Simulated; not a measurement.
## Molecular dynamics of BN

Input:

```yaml
accuracy: low
crystal:
  lattice:
    - [7.53, 0.0, 0.0]
    - [-3.765, 6.521171, 0.0]
    - [0.0, 0.0, 11.0]
  atoms:
    - { symbol: B, position: [0.0, 0.0, 0.0909091] }
    - { symbol: "N", position: [0.22222222, 0.11111111, 0.0909091] }
    - { symbol: B, position: [1.0e-08, 0.33333334, 0.0909091] }
    - { symbol: "N", position: [0.22222223, 0.44444445, 0.0909091] }
    - { symbol: B, position: [1.0e-08, 0.66666668, 0.0909091] }
    - { symbol: "N", position: [0.22222223, 0.7777778, 0.0909091] }
    - { symbol: B, position: [0.33333333, 0.0, 0.0909091] }
    - { symbol: "N", position: [0.55555555, 0.11111111, 0.0909091] }
    - { symbol: B, position: [0.33333333, 0.33333334, 0.0909091] }
    - { symbol: "N", position: [0.55555555, 0.44444445, 0.0909091] }
    - { symbol: B, position: [0.33333334, 0.66666668, 0.0909091] }
    - { symbol: "N", position: [0.55555556, 0.7777778, 0.0909091] }
    - { symbol: B, position: [0.66666665, 0.0, 0.0909091] }
    - { symbol: "N", position: [0.88888887, 0.11111111, 0.0909091] }
    - { symbol: B, position: [0.66666666, 0.33333334, 0.0909091] }
    - { symbol: "N", position: [0.88888888, 0.44444445, 0.0909091] }
    - { symbol: B, position: [0.66666667, 0.66666668, 0.0909091] }
    - { symbol: "N", position: [0.88888889, 0.7777778, 0.0909091] }
basis:
  ecutwfc: 250.0
kpoints:
  mp_grid: { grid: [2, 2, 1] }
hamiltonian:
  xc: pbe
  dispersion: d3bj
scf:
  occupations: { method: fermi_dirac, width: 0.05 }
  lower_state_search: "off"
md:
  timestep: 1
  n_steps: 200
  ensemble: nvt_langevin
  temperature: 300.0
  initial_velocities: maxwell_boltzmann
  seed: 268623
  friction: 0.005
```

Launched with:

```bash
$ dft run input.yaml --threads 1 --pin off --max-ram 3072MiB --backend cpu --events-out ev --progress --plain --runs-dir out
```

It starts from a relaxed structure.

Output, in part (step lines):

```
md step     0: t =     0.00 fs  T =   283.3 K  F+E_penalty+E_count = -4872.09254524 eV  E_kin = 0.659226 eV  (7 SCF iters)
md step     1: t =     1.00 fs  T =   281.9 K  F+E_penalty+E_count = -4872.07046040 eV  E_kin = 0.655860 eV  (7 SCF iters)
md step     2: t =     2.00 fs  T =   252.3 K  F+E_penalty+E_count = -4872.00915895 eV  E_kin = 0.587018 eV  (7 SCF iters)
md step     3: t =     3.00 fs  T =   213.5 K  F+E_penalty+E_count = -4871.92153217 eV  E_kin = 0.496755 eV  (7 SCF iters)
md step     4: t =     4.00 fs  T =   174.4 K  F+E_penalty+E_count = -4871.82570548 eV  E_kin = 0.405758 eV  (7 SCF iters)
md step     5: t =     5.00 fs  T =   143.7 K  F+E_penalty+E_count = -4871.73890712 eV  E_kin = 0.334405 eV  (5 SCF iters)
md step     6: t =     6.00 fs  T =   126.7 K  F+E_penalty+E_count = -4871.67242912 eV  E_kin = 0.294698 eV  (5 SCF iters)
md step     7: t =     7.00 fs  T =   114.2 K  F+E_penalty+E_count = -4871.63839618 eV  E_kin = 0.265594 eV  (5 SCF iters)
[... lines left out ...]
md step   199: t =   199.00 fs  T =   240.8 K  F+E_penalty+E_count = -4871.57285880 eV  E_kin = 0.560288 eV  (5 SCF iters)
md step   200: t =   200.00 fs  T =   221.5 K  F+E_penalty+E_count = -4871.55805436 eV  E_kin = 0.515289 eV  (7 SCF iters)
```

The steps, from the saved trajectory:

```
time (fs)  T (K)  potential energy less start (eV)
      0.0    283                             0.000
      6.0    127                             0.420
     12.0    163                             0.304
     18.0    152                             0.317
     24.0    133                             0.366
     30.0    114                             0.443
     36.0    187                             0.247
     42.0    137                             0.366
     48.0    113                             0.463
     54.0    194                             0.323
     60.0    173                             0.376
     66.0    164                             0.396
     72.0    151                             0.399
     78.0    198                             0.312
     84.0    157                             0.455
     90.0    142                             0.430
     96.0    177                             0.354
    102.0    199                             0.321
    108.0    205                             0.324
    114.0    234                             0.279
    120.0    193                             0.432
    126.0    177                             0.473
    132.0    211                             0.414
    138.0    198                             0.450
    144.0    172                             0.497
    150.0    171                             0.524
    156.0    229                             0.404
    162.0    250                             0.403
    168.0    228                             0.456
    174.0    233                             0.378
    180.0    262                             0.373
    186.0    222                             0.454
    192.0    237                             0.474
    198.0    263                             0.503
```

All steps were run. The mean temperature of the second half is 29 % below the set value. A run of 0.2 ps of so small a system gives no equilibrium averages. The plane-wave cutoff is below what these datasets need, so energies and pressures aren't converged. Limits of this set-up: slab without dipole correction, low accuracy level.

Mean squared displacements from the first frame to the last, about the centre of mass: B 0.00 Å², N 0.01 Å².

Last frame:

```xyz
18
Lattice="7.5300 0.0000 0.0000 -3.7650 6.5212 0.0000 0.0000 0.0000 11.0000" Properties=species:S:1:pos:R:3
B 0.213 0.135 1.099
N 1.473 0.843 1.063
B -1.041 2.343 1.038
N 0.188 3.059 0.926
B -2.359 4.519 1.106
N -1.127 5.246 0.920
B 2.745 0.165 1.010
N 3.959 0.913 0.928
B 1.454 2.335 1.014
N 2.700 3.065 1.035
B 0.157 4.523 1.050
N 1.410 5.214 1.189
B 5.196 0.150 1.119
N 6.462 0.868 1.066
B 3.956 2.389 1.010
N 5.196 3.061 1.193
B 2.642 4.492 1.069
N 3.884 5.209 1.093
```

The run took 7.6 min on 1 thread of Arm Neoverse V1 (shared host), peak memory 0.45 GiB.
